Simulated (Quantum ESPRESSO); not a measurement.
# TiMo (Pm-3m) in Quantum ESPRESSO: a series of runs

One crystal, TiMo, is run at these levels: PBEsol; tasks: single point, equation of state.

All numbers are computed with Quantum ESPRESSO 7.5; they aren't measurements. Logs are shortened: lines on timing, memory, paths and dates and some standing lists are left out, and cuts for length are marked.

## 1. Starting point

Symmetry: Pm-3m, No. 221, cubic system. The conventional cell has a = 3.165 Å, b = 3.165 Å, c = 3.165 Å, α = 90.00°, β = 90.00°, γ = 90.00°. Around Ti (site symmetry m-3m) lie 8 Mo at 2.74 Å. Around Mo (site symmetry m-3m) lie 8 Ti at 2.74 Å.

The cell was built by a generator and needn't be a form met in nature.

## 2. Single point, PBEsol, 14.90 Å³/atom

pw.in reads:

```
&CONTROL
  calculation = 'scf'
  prefix = 'pwscf'
  outdir = './tmp'
  pseudo_dir = './pseudo'
  tprnfor = .true.
  tstress = .true.
  disk_io = 'nowf'
/
&SYSTEM
  ibrav = 0
  nat = 2
  ntyp = 2
  ecutwfc = 84
  nbnd = 20
  occupations = 'smearing'
  smearing = 'fd'
  degauss = 0.00367493
/
&ELECTRONS
  conv_thr = 4d-10
  electron_maxstep = 120
  mixing_beta = 0.5
/
ATOMIC_SPECIES
Ti    47.8670 Ti.upf
Mo    95.9500 Mo.upf
CELL_PARAMETERS angstrom
   3.1003018713    0.0000000000    0.0000000000
   0.0000000000    3.1003018713    0.0000000000
   0.0000000000    0.0000000000    3.1003018713
ATOMIC_POSITIONS crystal
Ti     0.5000000000    0.5000000000    0.5000000000
Mo     0.0000000000    0.0000000000    0.0000000000
K_POINTS automatic
8 8 8 0 0 0
```

Potentials or basis: PseudoDojo 0.4.1 SR PBEsol standard.

Launch:

```bash
OMP_NUM_THREADS=1 pw.x -in pw.in > pw.out
```

pw.out:

```text
This program is part of the open-source Quantum ESPRESSO suite
     for quantum simulation of materials; please cite
[... 9 lines left out ...]
     --------------------
     sticks:   dense  smooth     PW     G-vecs:    dense   smooth      PW
     Sum         925     925    277                20863    20863    3431

     Using Slab Decomposition

     bravais-lattice index     =            0
     lattice parameter (alat)  =       5.8587  a.u.
     unit-cell volume          =     201.0984 (a.u.)^3
     number of atoms/cell      =            2
     number of atomic types    =            2
     number of electrons       =        26.00
     number of Kohn-Sham states=           20
     kinetic-energy cutoff     =      84.0000  Ry
     charge density cutoff     =     336.0000  Ry
     scf convergence threshold =      4.0E-10
     mixing beta               =       0.5000
     number of iterations used =            8  plain     mixing
     Exchange-correlation= PBESOL
                           (   1   4  10   8   0   0   0)

     celldm(1)=   5.858721  celldm(2)=   0.000000  celldm(3)=   0.000000
     celldm(4)=   0.000000  celldm(5)=   0.000000  celldm(6)=   0.000000

     crystal axes: (cart. coord. in units of alat)
               a(1) = (   1.000000   0.000000   0.000000 )
               a(2) = (   0.000000   1.000000   0.000000 )
               a(3) = (   0.000000   0.000000   1.000000 )

     reciprocal axes: (cart. coord. in units 2 pi/alat)
               b(1) = (  1.000000  0.000000  0.000000 )
               b(2) = (  0.000000  1.000000  0.000000 )
               b(3) = (  0.000000  0.000000  1.000000 )

     PseudoPot. # 1 for Ti read from file:
     Ti.upf
     Pseudo is Norm-conserving + core correction, Zval = 12.0
     Generated using ONCVPSP code by D. R. Hamann
     Using radial grid of 1586 points,  6 beta functions with:
                l(1) =   0
                l(2) =   0
                l(3) =   1
                l(4) =   1
                l(5) =   2
                l(6) =   2

     PseudoPot. # 2 for Mo read from file:
     Mo.upf
     Pseudo is Norm-conserving + core correction, Zval = 14.0
     Generated using ONCVPSP code by D. R. Hamann
     Using radial grid of 1640 points,  6 beta functions with:
                l(1) =   0
                l(2) =   0
                l(3) =   1
                l(4) =   1
                l(5) =   2
                l(6) =   2

     atomic species   valence    mass     pseudopotential
     Ti               12.00    47.86700     Ti( 1.00)
     Mo               14.00    95.95000     Mo( 1.00)

     48 Sym. Ops., with inversion, found

   Cartesian axes

     site n.     atom                  positions (alat units)
         1        Ti     tau(   1) = (   0.5000000   0.5000000   0.5000000  )
         2        Mo     tau(   2) = (   0.0000000   0.0000000   0.0000000  )

     number of k points=    35  Fermi-Dirac smearing, width (Ry)=  0.0037
                       cart. coord. in units 2pi/alat
        k(    1) = (   0.0000000   0.0000000   0.0000000), wk =   0.0039062
        k(    2) = (   0.0000000   0.0000000   0.1250000), wk =   0.0234375
        k(    3) = (   0.0000000   0.0000000   0.2500000), wk =   0.0234375
        k(    4) = (   0.0000000   0.0000000   0.3750000), wk =   0.0234375
        k(    5) = (   0.0000000   0.0000000  -0.5000000), wk =   0.0117188
        k(    6) = (   0.0000000   0.1250000   0.1250000), wk =   0.0468750
[... 27 lines left out ...]
        k(   34) = (   0.3750000  -0.5000000  -0.5000000), wk =   0.0234375
        k(   35) = (  -0.5000000  -0.5000000  -0.5000000), wk =   0.0039062

     Dense  grid:    20863 G-vectors     FFT dimensions: (  36,  36,  36)

     Initial potential from superposition of free atoms

     starting charge      25.9972, renormalised to      26.0000
     Starting wfcs are   20 randomized atomic wfcs

     Self-consistent Calculation

     iteration #  1     ecut=    84.00 Ry     beta= 0.50
     Davidson diagonalization with overlap
     ethr =  1.00E-02,  avg # of iterations =  3.6

     total energy              =    -258.93832862 Ry
     estimated scf accuracy    <       0.47887413 Ry

     iteration #  2     ecut=    84.00 Ry     beta= 0.50
     Davidson diagonalization with overlap
     ethr =  1.84E-03,  avg # of iterations =  2.1

     total energy              =    -258.93509005 Ry
     estimated scf accuracy    <       1.93123330 Ry

     iteration #  3     ecut=    84.00 Ry     beta= 0.50
     Davidson diagonalization with overlap
     ethr =  1.84E-03,  avg # of iterations =  2.0
[... 43 lines left out ...]
     total energy              =    -259.16046020 Ry
     estimated scf accuracy    <       0.00000043 Ry

     iteration # 10     ecut=    84.00 Ry     beta= 0.50
     Davidson diagonalization with overlap
     ethr =  1.66E-09,  avg # of iterations =  2.0

     total energy              =    -259.16046026 Ry
     estimated scf accuracy    <          5.3E-09 Ry

     iteration # 11     ecut=    84.00 Ry     beta= 0.50
     Davidson diagonalization with overlap
     ethr =  2.05E-11,  avg # of iterations =  3.0

     End of self-consistent calculation

          k = 0.0000 0.0000 0.0000 (  2601 PWs)   bands (ev):

   -41.4351 -37.1749 -15.5329 -15.5329 -15.5329 -13.3995 -13.3995 -13.3995
    12.1915  14.6325  14.6325  18.8664  18.8664  18.8664  21.6138  21.6138
    23.5243  23.5243  23.5243  28.5496

          k = 0.0000 0.0000 0.1250 (  2605 PWs)   bands (ev):

   -41.4298 -37.1744 -15.5653 -15.5162 -15.5162 -13.4491 -13.4130 -13.4130
    12.5248  14.8086  14.9013  18.8190  18.8190  19.0045  21.2343  21.7476
    22.7944  22.7944  23.3016  27.6210

          k = 0.0000 0.0000 0.2500 (  2609 PWs)   bands (ev):

   -41.4169 -37.1732 -15.6426 -15.4749 -15.4749 -13.5674 -13.4467 -13.4467
    13.4263  15.3202  15.5707  18.7420  18.7420  19.4060  20.2598  21.5355
    21.5355  22.1005  22.7009  25.7520
[... 55 lines left out ...]
          k = 0.0000 0.3750 0.3750 (  2624 PWs)   bands (ev):

   -41.3796 -37.1548 -15.8509 -15.7920 -15.3930 -13.5498 -13.4766 -13.4756
    14.7857  15.1550  17.1335  17.5075  18.6901  19.3524  20.8486  21.5831
    22.0069  23.0703  24.0229  24.2676

          k = 0.0000 0.3750-0.5000 (  2616 PWs)   bands (ev):

   -41.3754 -37.1518 -15.8823 -15.8403 -15.3863 -13.5161 -13.4887 -13.4757
    14.7231  14.9907  17.0783  17.1366  19.3931  19.8604  21.3250  21.5209
    22.7280  22.7937  23.7689  23.8192

          k = 0.0000-0.5000-0.5000 (  2624 PWs)   bands (ev):

   -41.3714 -37.1484 -15.9051 -15.9051 -15.3816 -13.4867 -13.4867 -13.4720
    14.4979  14.8764  16.8897  16.8897  20.7394  20.7394  21.5260  21.7593
    21.9570  22.3028  24.1127  24.1127

          k = 0.1250 0.1250 0.1250 (  2614 PWs)   bands (ev):

   -41.4197 -37.1722 -15.5691 -15.5691 -15.4926 -13.5236 -13.4296 -13.4296
    13.1434  15.2814  15.2814  18.4019  18.4019  19.6636  20.8880  21.4278
    21.4278  22.8978  22.8978  29.1433

          k = 0.1250 0.1250 0.2500 (  2619 PWs)   bands (ev):

   -41.4077 -37.1692 -15.6625 -15.5235 -15.4969 -13.5832 -13.4683 -13.4443
    13.9413  15.7036  15.9334  18.1074  18.1122  19.2636  20.8710  20.9008
    21.7133  21.8608  23.0095  27.1480

          k = 0.1250 0.1250 0.3750 (  2626 PWs)   bands (ev):
[... 29 lines left out ...]
          k = 0.1250 0.3750 0.3750 (  2602 PWs)   bands (ev):

   -41.3757 -37.1517 -15.8242 -15.7804 -15.4459 -13.5675 -13.5015 -13.4904
    15.0633  15.5035  17.0213  17.2609  18.5845  18.9095  21.1133  21.6161
    22.0253  22.9791  23.8010  25.7039

          k = 0.1250 0.3750-0.5000 (  2606 PWs)   bands (ev):

   -41.3716 -37.1487 -15.8606 -15.8158 -15.4360 -13.5374 -13.5353 -13.4795
    14.9537  15.3821  16.9393  17.0245  19.1059  19.5476  21.4015  21.6118
    22.3234  22.4967  24.7007  24.7836

          k = 0.1250-0.5000-0.5000 (  2604 PWs)   bands (ev):

   -41.3676 -37.1453 -15.8767 -15.8767 -15.4283 -13.5149 -13.5149 -13.5053
    14.7459  15.2693  16.8070  16.8070  20.1499  20.1499  21.5986  21.8438
    21.9756  22.3149  24.9376  24.9376

          k = 0.2500 0.2500 0.2500 (  2605 PWs)   bands (ev):

   -41.3864 -37.1578 -15.6405 -15.6405 -15.6146 -13.5480 -13.5186 -13.5186
    15.2804  16.7234  16.7234  17.3340  17.3743  17.3743  21.6479  21.6479
    22.1158  22.1158  22.8515  29.3938

          k = 0.2500 0.2500 0.3750 (  2611 PWs)   bands (ev):

   -41.3760 -37.1515 -15.7624 -15.6486 -15.5810 -13.5733 -13.5700 -13.4953
    15.7119  16.5699  16.7582  17.2200  17.2365  18.0987  21.4192  21.5568
    22.0463  22.3759  24.0103  27.2188

          k = 0.2500 0.2500-0.5000 (  2614 PWs)   bands (ev):

   -41.3718 -37.1490 -15.8139 -15.6606 -15.5554 -13.5970 -13.5848 -13.4802
    15.7049  16.3780  16.7271  17.2098  17.4748  18.6895  21.2659  21.4222
    22.1799  22.3835  25.2917  25.4320

          k = 0.2500 0.3750 0.3750 (  2605 PWs)   bands (ev):

   -41.3664 -37.1442 -15.7570 -15.7533 -15.5703 -13.6076 -13.5668 -13.5273
    15.6610  16.4663  16.7741  16.8609  18.1730  18.2995  21.5984  21.8724
    22.0240  22.3565  25.1766  27.4471

          k = 0.2500 0.3750-0.5000 (  2612 PWs)   bands (ev):

   -41.3624 -37.1411 -15.8071 -15.7551 -15.5533 -13.6140 -13.5847 -13.5302
    15.5166  16.3595  16.6558  16.8733  18.4401  18.9273  21.6361  21.8981
    22.0930  22.3549  26.2592  26.3079

          k = 0.2500-0.5000-0.5000 (  2592 PWs)   bands (ev):

   -41.3585 -37.1378 -15.8050 -15.8050 -15.5398 -13.5861 -13.5861 -13.5850
    15.3865  16.3201  16.6280  16.6280  19.1879  19.1879  21.7851  22.0210
    22.0582  22.3445  26.5865  26.5865

          k = 0.3750 0.3750 0.3750 (  2605 PWs)   bands (ev):

   -41.3571 -37.1366 -15.7328 -15.6852 -15.6852 -13.6366 -13.6366 -13.5757
    16.0138  16.5571  16.5571  17.6659  17.9852  17.9852  21.9325  21.9325
    22.2108  22.2108  26.4734  29.1920

          k = 0.3750 0.3750-0.5000 (  2610 PWs)   bands (ev):

   -41.3532 -37.1335 -15.7517 -15.7047 -15.6540 -13.6671 -13.6387 -13.6056
    16.0065  16.4756  16.5243  17.8069  17.8495  18.5336  21.8983  22.0513
    22.1947  22.3429  27.6119  27.7093

          k = 0.3750-0.5000-0.5000 (  2592 PWs)   bands (ev):

   -41.3494 -37.1303 -15.7281 -15.7281 -15.6495 -13.6637 -13.6626 -13.6626
    16.1037  16.4807  16.4807  17.5831  18.4693  18.4693  21.9920  22.0671
    22.2878  22.3743  28.3728  28.3728

          k =-0.5000-0.5000-0.5000 (  2608 PWs)   bands (ev):

   -41.3456 -37.1272 -15.6945 -15.6945 -15.6945 -13.6960 -13.6960 -13.6960
    16.4306  16.4306  16.4306  18.2046  18.2046  18.2046  22.0863  22.0863
    22.3867  22.3867  29.2665  29.5299

     the Fermi energy is    18.5117 ev

!    total energy              =    -259.16046026 Ry
     estimated scf accuracy    <          2.0E-10 Ry
     smearing contrib. (-TS)   =      -0.00170922 Ry
     internal energy E=F+TS    =    -259.15875104 Ry

     The total energy is F=E-TS. E is the sum of the following terms:
     one-electron contribution =     -49.86583280 Ry
     hartree contribution      =      39.31608634 Ry
     xc contribution           =     -37.96037731 Ry
     ewald contribution        =    -210.64862727 Ry

     convergence has been achieved in  11 iterations

     Forces acting on atoms (cartesian axes, Ry/au):

     atom    1 type  1   force =     0.00000000    0.00000000    0.00000000
     atom    2 type  2   force =     0.00000000    0.00000000    0.00000000

     Total force =     0.000000     Total SCF correction =     0.000000

     Computing stress (Cartesian axis) and pressure

          total   stress  (Ry/bohr**3)                   (kbar)     P=       49.83
   0.00033873   0.00000000   0.00000000           49.83        0.00        0.00
   0.00000000   0.00033873   0.00000000            0.00       49.83        0.00
   0.00000000   0.00000000   0.00033873            0.00        0.00       49.83

=------------------------------------------------------------------------------=
   JOB DONE.
=------------------------------------------------------------------------------=
```

It took 28 s on 1 thread of Arm Neoverse V1, shared host; peak memory 0.07 GiB.

What came out:

```yaml
Free_energy: -3526.0577 eV
Pressure: 5.0 GPa
Band_gap_on_the_k_mesh: none (metal or under the smearing width)
```

## 3. Single point, PBEsol, 15.22 Å³/atom

pw.in: that of step 2 with these lines changed.

```diff
@@ -28,5 +28,5 @@
 CELL_PARAMETERS angstrom
-   3.1003018713    0.0000000000    0.0000000000
-   0.0000000000    3.1003018713    0.0000000000
-   0.0000000000    0.0000000000    3.1003018713
+   3.1221357025    0.0000000000    0.0000000000
+   0.0000000000    3.1221357025    0.0000000000
+   0.0000000000    0.0000000000    3.1221357025
 ATOMIC_POSITIONS crystal
```

Potentials or basis: PseudoDojo 0.4.1 SR PBEsol standard.

Launch:

```bash
OMP_NUM_THREADS=1 pw.x -in pw.in > pw.out
```

Run time: 30 s. Hardware: 1 thread of Arm Neoverse V1, shared host; peak memory 0.07 GiB.

It converged, with:

```yaml
Free_energy: -3526.0691 eV
Pressure: 0.8 GPa
Band_gap_on_the_k_mesh: none (metal or under the smearing width)
```

## 4. Single point, PBEsol, 15.53 Å³/atom

pw.in: that of step 3 with these lines changed.

```diff
@@ -28,5 +28,5 @@
 CELL_PARAMETERS angstrom
-   3.1221357025    0.0000000000    0.0000000000
-   0.0000000000    3.1221357025    0.0000000000
-   0.0000000000    0.0000000000    3.1221357025
+   3.1436683533    0.0000000000    0.0000000000
+   0.0000000000    3.1436683533    0.0000000000
+   0.0000000000    0.0000000000    3.1436683533
 ATOMIC_POSITIONS crystal
```

Launch:

```bash
OMP_NUM_THREADS=1 pw.x -in pw.in > pw.out
```

It took 30 s on 1 thread of Arm Neoverse V1, shared host; peak memory 0.08 GiB.

The run converged. Its results:

```
Free energy            : -3526.0649 eV
Pressure               : -2.9 GPa
Band gap on the k mesh : none (metal or under the smearing width)
```

## 5. Single point, PBEsol, 15.85 Å³/atom

pw.in: that of step 4 with these lines changed.

```diff
@@ -28,5 +28,5 @@
 CELL_PARAMETERS angstrom
-   3.1436683533    0.0000000000    0.0000000000
-   0.0000000000    3.1436683533    0.0000000000
-   0.0000000000    0.0000000000    3.1436683533
+   3.1649100000    0.0000000000    0.0000000000
+   0.0000000000    3.1649100000    0.0000000000
+   0.0000000000    0.0000000000    3.1649100000
 ATOMIC_POSITIONS crystal
```

Launch:

```bash
OMP_NUM_THREADS=1 pw.x -in pw.in > pw.out
```

Run time: 30 s. Hardware: 1 thread of Arm Neoverse V1, shared host; peak memory 0.08 GiB.

The run converged. Its results:

```
Free energy            : -3526.0465 eV
Pressure               : -6.3 GPa
Band gap on the k mesh : none (metal or under the smearing width)
```

## 6. Single point, PBEsol, 16.17 Å³/atom

pw.in: that of step 5 with these lines changed.

```diff
@@ -28,5 +28,5 @@
 CELL_PARAMETERS angstrom
-   3.1649100000    0.0000000000    0.0000000000
-   0.0000000000    3.1649100000    0.0000000000
-   0.0000000000    0.0000000000    3.1649100000
+   3.1858702797    0.0000000000    0.0000000000
+   0.0000000000    3.1858702797    0.0000000000
+   0.0000000000    0.0000000000    3.1858702797
 ATOMIC_POSITIONS crystal
```

Potentials or basis: PseudoDojo 0.4.1 SR PBEsol standard.

Launch:

```bash
OMP_NUM_THREADS=1 pw.x -in pw.in > pw.out
```

It took 30 s on 1 thread of Arm Neoverse V1, shared host; peak memory 0.07 GiB.

Results (log left out):

- Free energy: -3526.0154 eV
- Pressure: -9.4 GPa
- Band gap on the k mesh: none (metal or under the smearing width)

## 7. Single point, PBEsol, 16.48 Å³/atom

pw.in: that of step 6 with these lines changed.

```diff
@@ -28,5 +28,5 @@
 CELL_PARAMETERS angstrom
-   3.1858702797    0.0000000000    0.0000000000
-   0.0000000000    3.1858702797    0.0000000000
-   0.0000000000    0.0000000000    3.1858702797
+   3.2065583287    0.0000000000    0.0000000000
+   0.0000000000    3.2065583287    0.0000000000
+   0.0000000000    0.0000000000    3.2065583287
 ATOMIC_POSITIONS crystal
```

Launch:

```bash
OMP_NUM_THREADS=1 pw.x -in pw.in > pw.out
```

Run time: 30 s. Hardware: 1 thread of Arm Neoverse V1, shared host; peak memory 0.08 GiB.

The run converged. Its results:

* Free energy: -3525.9727 eV
* Pressure: -12.2 GPa
* Band gap on the k mesh: none (metal or under the smearing width)

## 8. Single point, PBEsol, 16.80 Å³/atom

pw.in: that of step 7 with these lines changed.

```diff
@@ -28,5 +28,5 @@
 CELL_PARAMETERS angstrom
-   3.2065583287    0.0000000000    0.0000000000
-   0.0000000000    3.2065583287    0.0000000000
-   0.0000000000    0.0000000000    3.2065583287
+   3.2269828178    0.0000000000    0.0000000000
+   0.0000000000    3.2269828178    0.0000000000
+   0.0000000000    0.0000000000    3.2269828178
 ATOMIC_POSITIONS crystal
```

Launch:

```bash
OMP_NUM_THREADS=1 pw.x -in pw.in > pw.out
```

Run time: 35 s. Hardware: 1 thread of Arm Neoverse V1, shared host; peak memory 0.08 GiB.

Results (log left out):

```
Free energy            : -3525.9196 eV
Pressure               : -14.7 GPa
Band gap on the k mesh : none (metal or under the smearing width)
```

## 9. Equation of state, PBEsol

Potentials or basis: PseudoDojo 0.4.1 SR PBEsol standard.

This step only gathers the single runs of the series.

Results:

| Item | Value |
| --- | --- |
| Equilibrium volume | 15.29 Å³/atom |
| Bulk modulus | 186 GPa |
| Pressure derivative of the bulk modulus | 3.9 |

Energy against volume, from the lowest point:
| volume (Å³/atom) | energy (meV/atom) |
| --- | --- |
| 14.900 | 5.70 |
| 15.217 | 0.00 |
| 15.534 | 2.11 |
| 15.851 | 11.30 |
| 16.168 | 26.87 |
| 16.485 | 48.21 |
| 16.802 | 74.76 |
